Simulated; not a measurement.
## Structures of Tl3I: which is lowest?

Plane-wave DFT with scalar-relativistic PAW potentials, cutoff 420 eV, Γ-centred meshes chosen by cell and gap, Gaussian smearing with energies taken to zero width. Every cell was relaxed (cell and atoms) in a run of its own, within the symmetry of its start. Functional: PBE.

Relaxed structures (starts from databases or built by putting these elements on another compound's sites):
A. Fm-3m, 4 atoms in the computed cell, a = 8.287 Å; sites (symmetry × multiplicity) Tl -43m × 8 + m-3m × 4, I m-3m × 4; start: built
B. Pm-3m, 4 atoms in the computed cell, a = 5.241 Å; sites (symmetry × multiplicity) Tl 4/mm.m × 3, I m-3m × 1; start: built

Task: Rank them by energy. Could pressure change the order?

Result:
```csv
structure,group,E − E(lowest) (meV/atom),V (Å³/atom),gap on mesh (eV)
B,Pm-3m,0.0,36.00,0.00
A,Fm-3m,104,35.58,0.00
```

B is lowest, 104 meV/atom under A. The two lowest differ in volume by under 3 %, too little for a first-order estimate of what pressure does to that pair (other pairs aren't weighed here); with rigid cells even 3 % in favour of the higher one would need about 15 GPa. Other structures may lie lower than all of these, and vibrations aren't counted.

Spin-orbit coupling is left out, which matters for the bands of heavy elements. For Tl, Pb and Bi spin-orbit coupling shifts energies too.

Time and hardware: of two timed runs behind this (PBE cell relaxation; inputs of 4 atoms), the shorter took 50 s of wall time and the longer 61 s, on one thread of AMD EPYC 7R43 (Zen 3). Launch command: `dft run input.yaml --threads 1 --pin off --max-ram 2560MiB --backend cpu --events-out ev --progress --plain --runs-dir out`. The hosts were shared with other jobs. The program was a development build.
